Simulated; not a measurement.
# Si on Ni(111): change of the work function, part 2 of 3

How does Si on the hcp site change the work function of Ni(111) as the layer fills?

Plane-wave DFT, PBE-D3(BJ), built-in PAW.

So far, work function, upper face (eV): step 2 (the clean slab) 5.07; step 3 (17 atoms, coverage 0.25 ML, cell 2x2) 4.80.

**4. Adsorbate added, k-mesh 7×7×1, coverage 0.5 ML**

System of this step: Si/Ni(111). The cell holds 18 atoms: 16 Ni and 2 Si. Cell: a = 4.978 Å, b = 4.978 Å, c = 26.024 Å, α = 90.0°, β = 90.0°, γ = 60.0°. Vacuum lies along c.

Another coverage, to see how the dipoles act on each other as their distance changes.

The input, input.yaml:

```yaml
crystal:
  lattice:
    - [4.9780317395, 0.0, 0.0]
    - [2.4890158698, 4.3111019473, 0.0]
    - [0.0, 0.0, 26.0242230792]
  atoms:
    - { symbol: Ni, position: [0.0, 0.0, 0.3458316497], spin: 0.7 }
    - { symbol: Ni, position: [0.1666666667, 0.1666666667, 0.4239232392], spin: 0.7 }
    - { symbol: Ni, position: [0.3333333333, 0.3333333333, 0.500490187], spin: 0.71 }
    - { symbol: Ni, position: [0.0, 0.0, 0.5770915517], spin: 0.7 }
    - { symbol: Ni, position: [0.0, 0.5, 0.3458316497], spin: 0.7 }
    - { symbol: Ni, position: [0.1666666667, 0.6666666667, 0.4239232392], spin: 0.7 }
    - { symbol: Ni, position: [0.3333333333, 0.8333333333, 0.500490187], spin: 0.71 }
    - { symbol: Ni, position: [0.0, 0.5, 0.5770915517], spin: 0.7 }
    - { symbol: Ni, position: [0.5, 0.0, 0.3458316497], spin: 0.7 }
    - { symbol: Ni, position: [0.6666666667, 0.1666666667, 0.4239232392], spin: 0.7 }
    - { symbol: Ni, position: [0.8333333333, 0.3333333333, 0.500490187], spin: 0.71 }
    - { symbol: Ni, position: [0.5, 0.0, 0.5770915517], spin: 0.7 }
    - { symbol: Ni, position: [0.5, 0.5, 0.3458316497], spin: 0.7 }
    - { symbol: Ni, position: [0.6666666667, 0.6666666667, 0.4239232392], spin: 0.7 }
    - { symbol: Ni, position: [0.8333333333, 0.8333333333, 0.500490187], spin: 0.71 }
    - { symbol: Ni, position: [0.5, 0.5, 0.5770915517], spin: 0.7 }
    - { symbol: Si, position: [0.3333333333, 0.3333333333, 0.6541683503] }
    - { symbol: Si, position: [0.8333333333, 0.3333333333, 0.6541683503] }
magnetization:
  spin_polarized: true
kpoints:
  mp_grid: { grid: [7, 7, 1] }
hamiltonian:
  xc: pbe
  dispersion: d3bj
scf:
  occupations: { method: fermi_dirac, width: 0.1 }
  convergence: { dr2_threshold: 1.0e-08 }
efield:
  axis: 3
  dipole_correction: true
  ramp_position: 0.97
  ramp_width: 0.06
relax:
  f_tol: 0.02
  max_steps: 60
  constraints: [{ sites: [0, 1, 4, 5, 8, 9, 12, 13] }]
output:
  bader: true
  dos: { projected: true, e_range: [-8, 4] }
  write_potential: true
  write_density: true
  volumetric_format: npy
```

Run with:

```sh
$ dft run input.yaml --threads 8 --pin off --max-ram 12288MiB --backend cpu --events-out ev --progress --plain --runs-dir out
```

Elapsed: 11 min, on 8 threads of Intel Xeon Platinum 8259CL at 2.50GHz (Skylake/Cascade Lake), shared host; peak memory 6 GiB; 82 min of CPU time.

Step by step:

```csv
step,energy less that of the first step (eV),largest force component (eV/Å)
1,0.0000,1.4394
2,-0.2596,0.9424
3,-0.3956,0.3716
4,-0.3877,0.3099
5,-0.4102,0.0229
6,-0.4103,0.0046
```

Relaxation step 4 was tried and not accepted.

The run keeps the 4 symmetry operations that it works with, so distortions that break them were not tested.

The atoms that moved most (Å):

| atom | dx | dy | dz | length |
| --- | --- | --- | --- | --- |
| Si18 | 0.000 | -0.009 | -0.203 | 0.203 |
| Si17 | 0.000 | -0.009 | -0.203 | 0.203 |
| Ni4 | 0.000 | -0.017 | 0.054 | 0.056 |
| Ni12 | 0.000 | -0.017 | 0.054 | 0.056 |
| Ni16 | 0.000 | 0.040 | 0.031 | 0.051 |
| Ni8 | 0.000 | 0.040 | 0.031 | 0.051 |
| Ni15 | 0.000 | 0.007 | -0.005 | 0.009 |
| Ni7 | 0.000 | 0.007 | -0.005 | 0.009 |

Final coordinates:

```
Ni Si
1.0
     4.97803    0.00000    0.00000
     2.48902    4.31110    0.00000
     0.00000    0.00000   26.02422
Ni Si
16 2
Direct
  0.00000 0.00000 0.34583
  0.16667 0.16667 0.42392
  0.33378 0.33244 0.50071
  0.00197 0.99607 0.57915
  0.00000 0.50000 0.34583
  0.16667 0.66667 0.42392
  0.33251 0.83498 0.50030
  0.99538 0.50924 0.57829
  0.50000 0.00000 0.34583
  0.66667 0.16667 0.42392
  0.83378 0.33244 0.50071
  0.50197 0.99607 0.57915
  0.50000 0.50000 0.34583
  0.66667 0.66667 0.42392
  0.83251 0.83498 0.50030
  0.49538 0.50924 0.57829
  0.33439 0.33121 0.64636
  0.83439 0.33121 0.64636
```

Numbers from this step:

* energy at zero smearing: -94709.5509 eV
* total moment: 8.215 μB
* work function, upper face: 4.743 eV
* work function, lower face: 5.064 eV
* dipole along the normal: 0.03802 e·Å
* step between the vacuum levels: -0.3206 eV

The density of states has structure finer than the step of the table below, so its rows give means over 0.25 eV, whole bins alone (the curve runs from -8 to 1.98 eV). Peaks (eV: height): total -2.170: 61.1, -2.110: 52.9, -1.680: 63.3, -1.560: 60.4, -0.840: 55.3, -0.630: 65.7, -0.570: 64.5; up -2.290: 32.9, -2.170: 37.6, -2.050: 33.8, -1.200: 30.3, -0.870: 33.3, -0.630: 43.6, -0.570: 44.8; down -1.680: 45.9, -1.560: 31.7, -1.440: 29.8, -0.750: 29.9, -0.450: 27.9, 0.000: 35.1, 0.090: 34.6.

Table of density of states by energy, zero at the Fermi level; means over each step; values in states/eV a cell:

```
energy (eV)  total     up   down
      -7.75  0.999  0.509  0.490
      -7.50   1.29  0.601  0.693
      -7.25   2.19   1.13   1.06
      -7.00   2.25   1.11   1.14
      -6.75   2.28   1.13   1.15
      -6.50   2.81   1.45   1.37
      -6.25   3.58   1.80   1.78
      -6.00   2.59   1.30   1.29
      -5.75   2.80   1.59   1.21
      -5.50   3.80   1.94   1.87
      -5.25   4.38   2.24   2.13
      -5.00   6.60   4.30   2.30
      -4.75   7.81   4.48   3.33
      -4.50   11.3   7.11   4.15
      -4.25   15.2   9.19   6.00
      -4.00   21.0   12.7   8.33
      -3.75   21.9   14.4   7.45
      -3.50   25.8   13.6   12.2
      -3.25   29.7   16.0   13.7
      -3.00   25.2   12.9   12.3
      -2.75   28.2   14.6   13.5
      -2.50   35.4   22.2   13.2
      -2.25   48.3   29.5   18.7
      -2.00   45.6   25.0   20.6
      -1.75   42.9   16.7   26.2
      -1.50   47.6   21.8   25.8
      -1.25   43.1   24.4   18.7
      -1.00   43.9   25.0   18.9
      -0.75   50.7   28.0   22.7
      -0.50   43.4   22.7   20.7
      -0.25   25.0   5.49   19.6
       0.00   31.4   4.51   26.9
       0.25   23.0   3.58   19.4
       0.50   8.66   3.91   4.76
       0.75   8.29   3.38   4.91
       1.00   7.59   3.34   4.25
       1.25   6.35   3.10   3.24
       1.50   7.08   3.58   3.50
       1.75   6.03   1.98   4.05
```

Projected DOS per atom over height of the atomic layer and energy from the Fermi level. Layers: Ni4 Ni4 Ni4 Ni4 Si2 from below.

Ten even steps from '0' (0.02 states/eV) to '9' (3.49 states/eV), each cell a mean:
```
00001
00002
10001
22211
55431
76761
97771
96771
85681
77671
45441
34451
24431
13321
11110
00000
00000
00000
00001
00000
00000
00000
```
Columns: height of the atomic layer (Å) from 9 to 16.8 (not evenly spaced); rows upwards: energy from the Fermi level (eV) from -7.96 to 1.95.

Projected DOS per atom, spin up over height of the atomic layer and energy from the Fermi level. Layers: Ni4 Ni4 Ni4 Ni4 Si2 from below.

Ten even steps from '0' (0.01 states/eV) to '9' (2.00 states/eV), each cell a mean:
```
00000
00002
00001
00011
00111
56750
97661
75661
84461
87771
45541
34441
25431
14321
12210
01100
00000
00000
00000
00000
00000
00000
```
Columns: height of the atomic layer (Å) from 9 to 16.8 (not evenly spaced); rows upwards: energy from the Fermi level (eV) from -7.96 to 1.95.

Projected DOS per atom, spin down over height of the atomic layer and energy from the Fermi level. Layers: Ni4 Ni4 Ni4 Ni4 Si2 from below.

Values in states/eV, 22 rows by 5 columns, each cell a mean:
```
0.16 0.16 0.13 0.13 0.31
0.14 0.13 0.16 0.14 0.34
0.24 0.20 0.22 0.22 0.37
0.69 0.68 0.58 0.32 0.29
1.73 1.68 1.50 0.85 0.22
1.58 1.08 1.26 1.10 0.21
1.29 1.03 1.16 1.25 0.24
1.90 1.19 1.25 1.24 0.29
1.25 1.18 1.23 1.53 0.26
0.82 0.97 0.92 1.23 0.31
0.66 0.79 0.64 0.82 0.20
0.45 0.86 0.92 0.99 0.33
0.33 0.58 0.53 0.53 0.21
0.24 0.51 0.50 0.41 0.25
0.15 0.22 0.23 0.24 0.16
0.11 0.13 0.14 0.17 0.18
0.08 0.13 0.12 0.09 0.10
0.04 0.06 0.07 0.07 0.11
0.05 0.07 0.09 0.07 0.19
0.05 0.08 0.08 0.03 0.08
0.02 0.06 0.05 0.03 0.14
0.01 0.04 0.03 0.02 0.09
```
Columns: height of the atomic layer (Å) from 9 to 16.8 (not evenly spaced); rows upwards: energy from the Fermi level (eV) from -7.96 to 1.95.

Site moment by atom:

```csv
atom,site moment (μB)
Ni1,0.701
Ni2,0.711
Ni3,0.594
Ni4,0.225
Ni5,0.718
Ni6,0.702
Ni7,0.592
Ni8,0.153
Ni9,0.701
Ni10,0.711
Ni11,0.594
Ni12,0.225
Ni13,0.718
Ni14,0.702
Ni15,0.592
Ni16,0.153
Si17,-0.010
Si18,-0.010
```

The relaxation took 6 steps and lowered the energy by 0.41 eV; the largest force on the free atoms ends at 0.0046 eV/Å.

The covered face has 4.74 eV, -0.32 eV against the clean one; the bare back face has moved by -0.02 eV, a measure of how thin the slab is.

**5. Adsorbate added, k-mesh 14×14×1, coverage 1 ML**

System of this step: Si/Ni(111). The cell holds 5 atoms: 4 Ni and 1 Si. Its edges and angles: a = 2.489 Å, b = 2.489 Å, c = 26.024 Å, α = 90.0°, β = 90.0°, γ = 60.0°. Vacuum lies along c.

input.yaml, the sections that differ from step 4:

```yaml
crystal:
  lattice:
    - [2.4890158698, 0.0, 0.0]
    - [1.2445079349, 2.1555509736, 0.0]
    - [0.0, 0.0, 26.0242230792]
  atoms:
    - { symbol: Ni, position: [0.0, 0.0, 0.3458316497], spin: 0.7 }
    - { symbol: Ni, position: [0.3333333333, 0.3333333333, 0.4239232392], spin: 0.7 }
    - { symbol: Ni, position: [0.6666666667, 0.6666666667, 0.500490187], spin: 0.71 }
    - { symbol: Ni, position: [0.0, 0.0, 0.5770915517], spin: 0.7 }
    - { symbol: Si, position: [0.6666666667, 0.6666666667, 0.6541683503] }
kpoints:
  mp_grid: { grid: [14, 14, 1] }
relax:
  f_tol: 0.02
  max_steps: 60
  constraints: [{ sites: [0, 1] }]
output:
  bader: true
  write_potential: true
  write_density: true
  volumetric_format: npy
# magnetization, hamiltonian, scf, efield: as in step 4
```

Wall time 43 s (8 threads); peak memory 0.83 GiB.

Step by step:

```
step  energy less that of the first step (eV)  largest force component (eV/Å)
   1                                   0.0000                          0.7262
   2                                  -0.0172                          0.4846
   3                                  -0.0293                          0.0516
   4                                  -0.0295                          0.0118
```

Forces are held to the 6 operations that the run works with; a distortion that breaks them can't arise in this run.

The atoms that moved most (Å):

```csv
atom,dx,dy,dz,length
Ni4,0.000,0.000,0.052,0.052
Si5,0.000,0.000,-0.039,0.039
```

Final coordinates:

```cif
data_structure
_symmetry_space_group_name_H-M 'P 1'
_symmetry_Int_Tables_number 1
_cell_length_a 2.4890
_cell_length_b 2.4890
_cell_length_c 26.0242
_cell_angle_alpha 90.000
_cell_angle_beta 90.000
_cell_angle_gamma 60.000
_cell_volume 139.63
loop_
_atom_site_label
_atom_site_type_symbol
_atom_site_fract_x
_atom_site_fract_y
_atom_site_fract_z
_atom_site_occupancy
Ni1 Ni 0.00000 0.00000 0.34583 1
Ni2 Ni 0.33333 0.33333 0.42392 1
Ni3 Ni 0.66667 0.66667 0.50050 1
Ni4 Ni 0.00000 0.00000 0.57908 1
Si5 Si 0.66667 0.66667 0.65267 1
```

The relaxation took 4 steps and lowered the energy by 0.030 eV; the largest force on the free atoms ends at 0.012 eV/Å.

The covered face has 4.46 eV, -0.61 eV against the clean one; the bare back face has moved by -0.01 eV, a measure of how thin the slab is.

**6. Work function against coverage**

This step: plane-wave DFT, PBE-D3(BJ), built-in PAW; work function against coverage.

The runs are now put side by side.

Numbers from this step:

```
work function of the clean face     : 5.068 eV
largest change of the work function : -0.6054 eV
```

The work function of the covered face by coverage:

| coverage (adsorbates/nm²) | work function of the covered face (eV) |
| --- | --- |
| 0.00 | 5.07 |
| 4.66 | 4.80 |
| 9.32 | 4.74 |
| 18.64 | 4.46 |

The dipole per adsorbate comes from the change of the cell's dipole. Coverage, by row:

```csv
coverage (1/nm²),coverage (ML),work function (eV),change (eV),"dipole per adsorbate, positive end outwards (debye)",mean height of the added atoms over the highest substrate atom (Å)
4.66,0.25,4.802,-0.2654,0.142,1.63
9.319,0.5,4.743,-0.3247,0.088,1.749
18.64,1,4.462,-0.6054,0.085,1.915
```

**7. The slab at 0.25 ML, atoms frozen**

This step: plane-wave DFT, PBE-D3(BJ), built-in PAW.

System of this step: Si/Ni(111). The cell holds 17 atoms: 16 Ni and 1 Si. Cell: a = 4.978 Å, b = 4.978 Å, c = 26.024 Å, α = 90.0°, β = 90.0°, γ = 60.0°. Vacuum lies along c.

To see where the charge goes, the covered slab, the bare substrate and the adsorbate layer are each run at the same frozen positions and on the same grid.

The input, input.yaml:

```yaml
crystal:
  lattice:
    - [4.9780317395, 0.0, 0.0]
    - [2.4890158698, 4.3111019473, 0.0]
    - [0.0, 0.0, 26.0242230792]
  atoms:
    - { symbol: Ni, position: [0.0, 0.0, 0.3458316497], spin: 0.7 }
    - { symbol: Ni, position: [0.1666666667, 0.1666666667, 0.4239232392], spin: 0.7 }
    - { symbol: Ni, position: [0.3333333333, 0.3333333333, 0.5001138452], spin: 0.7 }
    - { symbol: Ni, position: [0.0, 0.0, 0.5787140007], spin: 0.7 }
    - { symbol: Ni, position: [0.0, 0.5, 0.3458316497], spin: 0.7 }
    - { symbol: Ni, position: [0.1666666667, 0.6666666667, 0.4239232392], spin: 0.7 }
    - { symbol: Ni, position: [0.3308662125, 0.8345668937, 0.5006013481], spin: 0.7 }
    - { symbol: Ni, position: [-0.0084097367, 0.5042048683, 0.5778728598], spin: 0.7 }
    - { symbol: Ni, position: [0.5, 0.0, 0.3458316497], spin: 0.7 }
    - { symbol: Ni, position: [0.6666666667, 0.1666666667, 0.4239232392], spin: 0.7 }
    - { symbol: Ni, position: [0.8345668937, 0.3308662125, 0.5006013481], spin: 0.7 }
    - { symbol: Ni, position: [0.5042048683, -0.0084097367, 0.5778728598], spin: 0.7 }
    - { symbol: Ni, position: [0.5, 0.5, 0.3458316497], spin: 0.7 }
    - { symbol: Ni, position: [0.6666666667, 0.6666666667, 0.4239232392], spin: 0.7 }
    - { symbol: Ni, position: [0.8345668937, 0.8345668937, 0.5006013481], spin: 0.7 }
    - { symbol: Ni, position: [0.5042048683, 0.5042048683, 0.5778728598], spin: 0.7 }
    - { symbol: Si, position: [0.3333333333, 0.3333333333, 0.6413534317] }
magnetization:
  spin_polarized: true
kpoints:
  mp_grid: { grid: [7, 7, 1] }
hamiltonian:
  xc: pbe
  dispersion: d3bj
scf:
  occupations: { method: fermi_dirac, width: 0.1 }
  convergence: { dr2_threshold: 1.0e-08 }
efield:
  axis: 3
  dipole_correction: true
  ramp_position: 0.97
  ramp_width: 0.06
output:
  write_potential: true
  write_density: true
  volumetric_format: npy
```

Elapsed: 77 s, on 8 threads; peak memory 4.4 GiB; 8.7 min of CPU time.

Numbers from this step:

- energy at zero smearing: -94072.6849 eV
- total moment: 8.735 μB
- work function, upper face: 4.802 eV
- work function, lower face: 5.066 eV
- dipole along the normal: 0.03132 e·Å
- step between the vacuum levels: -0.2641 eV

The work function of the upper face is 4.80 eV.

**8. The substrate of the 0.25 ML cell alone**

System of this step: Si/Ni(111), substrate alone, atoms held. The cell holds 16 atoms: 16 Ni. Its edges and angles: a = 4.978 Å, b = 4.978 Å, c = 26.024 Å, α = 90.0°, β = 90.0°, γ = 60.0°. Vacuum lies along c.

The second part, atoms unmoved.

input.yaml, the sections that differ from step 7:

```yaml
crystal:
  lattice:
    - [4.9780317395, 0.0, 0.0]
    - [2.4890158698, 4.3111019473, 0.0]
    - [0.0, 0.0, 26.0242230792]
  atoms:
    - { symbol: Ni, position: [0.0, 0.0, 0.3458316497], spin: 0.71 }
    - { symbol: Ni, position: [0.1666666667, 0.1666666667, 0.4239232392], spin: 0.7 }
    - { symbol: Ni, position: [0.3333333333, 0.3333333333, 0.5001138452], spin: 0.64 }
    - { symbol: Ni, position: [0.0, 0.0, 0.5787140007], spin: 0.56 }
    - { symbol: Ni, position: [0.0, 0.5, 0.3458316497], spin: 0.7 }
    - { symbol: Ni, position: [0.1666666667, 0.6666666667, 0.4239232392], spin: 0.7 }
    - { symbol: Ni, position: [0.3308662125, 0.8345668937, 0.5006013481], spin: 0.62 }
    - { symbol: Ni, position: [-0.0084097367, 0.5042048683, 0.5778728598], spin: 0.25 }
    - { symbol: Ni, position: [0.5, 0.0, 0.3458316497], spin: 0.7 }
    - { symbol: Ni, position: [0.6666666667, 0.1666666667, 0.4239232392], spin: 0.7 }
    - { symbol: Ni, position: [0.8345668937, 0.3308662125, 0.5006013481], spin: 0.62 }
    - { symbol: Ni, position: [0.5042048683, -0.0084097367, 0.5778728598], spin: 0.25 }
    - { symbol: Ni, position: [0.5, 0.5, 0.3458316497], spin: 0.7 }
    - { symbol: Ni, position: [0.6666666667, 0.6666666667, 0.4239232392], spin: 0.7 }
    - { symbol: Ni, position: [0.8345668937, 0.8345668937, 0.5006013481], spin: 0.62 }
    - { symbol: Ni, position: [0.5042048683, 0.5042048683, 0.5778728598], spin: 0.25 }
# magnetization, kpoints, hamiltonian, scf, efield, output: as in step 7
```

The job ended after 75 s (8 threads; peak memory 4.4 GiB).

This step gave:

| Property | Result |
| --- | --- |
| energy at zero smearing | -93435.7788 eV |
| total moment | 10.58 μB |
| work function, upper face | 5.074 eV |
| dipole along the normal | 5.63e-4 e·Å |

Site moment by atom:

| atom | site moment (μB) |
| --- | --- |
| Ni1 | 0.701 |
| Ni2 | 0.706 |
| Ni3 | 0.703 |
| Ni4 | 0.700 |
| Ni5 | 0.698 |
| Ni6 | 0.706 |
| Ni7 | 0.708 |
| Ni8 | 0.701 |
| Ni9 | 0.698 |
| Ni10 | 0.706 |
| Ni11 | 0.708 |
| Ni12 | 0.701 |
| Ni13 | 0.698 |
| Ni14 | 0.709 |
| Ni15 | 0.708 |
| Ni16 | 0.701 |

The work function of the upper face is 5.07 eV.

**9. The adsorbate layer of the 0.25 ML cell alone**

System of this step: Si/Ni(111), adsorbate layer alone, atoms held. The cell holds 1 atom: 1 Si. Cell: a = 4.978 Å, b = 4.978 Å, c = 26.024 Å, α = 90.0°, β = 90.0°, γ = 60.0°. Vacuum lies along c.

The third part; a free layer of atoms may carry a moment, so spin is on.

input.yaml, the sections that differ from step 8:

```yaml
crystal:
  lattice:
    - [4.9780317395, 0.0, 0.0]
    - [2.4890158698, 4.3111019473, 0.0]
    - [0.0, 0.0, 26.0242230792]
  atoms:
    - { symbol: Si, position: [0.3333333333, 0.3333333333, 0.6413534317], spin: 1.0 }
# magnetization, kpoints, hamiltonian, scf, efield, output: as in step 8
```

Run time: 5 s. Hardware: 8 threads; peak memory 0.87 GiB; 27 s of CPU time.

Numbers from this step:

* energy at zero smearing: -631.5712 eV
* total moment: 1.999 μB
* site moments: 1.775 μB
* work function, upper face: 4.655 eV
* dipole along the normal: 5.91e-8 e·Å

Site moment by atom:

```
atom  site moment (μB)
 Si1              1.77
```

The free layer carries a moment of 2.0 μB a cell.

(Part 2 of 3 ends here.)

[Logs are printed without paths, hosts, clocks, repeated set-up lines and the standing remarks that a program may print on its own settings, such as how far it seeks lower states.]

[Hosts, paths, dates, database ids (printed as entryN), source tags and the programs' standing remarks are cut or masked in the printed files.]

[Maps of the electrostatic potential energy from the program leave out the sawtooth potential of an applied field or a dipole correction, so their vacuum need not be flat; planar profiles and work functions include it.]
